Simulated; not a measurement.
# LaAs (CsCl type): a single-point run

Aim: a sound single-point run of LaAs (CsCl type). The structure is shown as the input types it.

Method: Kohn-Sham DFT, with the functional, basis and potentials that each input names (as first typed).

1 further run of the same task is left out (it didn't finish).

**1. The system as given**

Symmetry: Pm-3m, No. 221, cubic system. The conventional cell has a = 3.745 Å, b = 3.745 Å, c = 3.745 Å, α = 90.00°, β = 90.00°, γ = 90.00°. Around La (site symmetry m-3m) lie 8 As at 3.24 Å. As (site symmetry m-3m) has 8 La at 3.24 Å as nearest neighbours.

As a file:

```cif
data_structure
_symmetry_space_group_name_H-M 'P 1'
_symmetry_Int_Tables_number 1
_cell_length_a 3.7450
_cell_length_b 3.7450
_cell_length_c 3.7450
_cell_angle_alpha 90.000
_cell_angle_beta 90.000
_cell_angle_gamma 90.000
_cell_volume 52.52
loop_
_atom_site_label
_atom_site_type_symbol
_atom_site_fract_x
_atom_site_fract_y
_atom_site_fract_z
_atom_site_occupancy
La1 La 0.00000 0.00000 0.00000 1
As1 As 0.50000 0.50000 0.50000 1
```

**2. Running it**

File input.yaml:

```yaml
crystal:
  lattice:
    - [3.7449963257, 0.0, 0.0]
    - [0.0, 3.7449963257, 0.0]
    - [0.0, 0.0, 3.7449963257]
  atoms:
    - { symbol: La, position: [0.0, 0.0, 0.0] }
    - { symbol: As, position: [0.5, 0.5, 0.5] }
basis:
  ecutwfc: 420
  ecutrho_ratio: 4
kpoints:
  mp_grid: { grid: [10, 10, 10] }
hamiltonian:
  xc: pbe
  hubbard: { sites: [{ species: La, l: f, u_eff: 40.0 }] }
scf:
  occupations: { method: gaussian, width: 0.05 }
  max_iter: 75
output:
  forces: true
  stress: true
```

Run with:

```bash
$ dft run input.yaml --threads 2 --pin off --max-ram 2662MiB --backend cpu --events-out ev --progress --plain --runs-dir out
```

Q: Will this input give a usable result? If not, why, and what should change?

The program finished normally, with warnings (filled band counts differ across k points). Convergence says nothing about whether the input makes sense.

In the input, hamiltonian.hubbard.sites is [{species: La, l: f, u_eff: 40.0}]. The U is far outside the few eV that correlated shells need; it reshapes the shell's occupations.

Run again and compare: delete hamiltonian.hubbard.sites.

Of two timed runs behind this (inputs of 2 atoms), the shorter needed 1.5 s of wall time and the longer 2.7 s, on 2 threads of Arm Neoverse V2. Among them: PBE single point, 1.5 s. The hosts were shared, so the times are rough. The program was a development build.
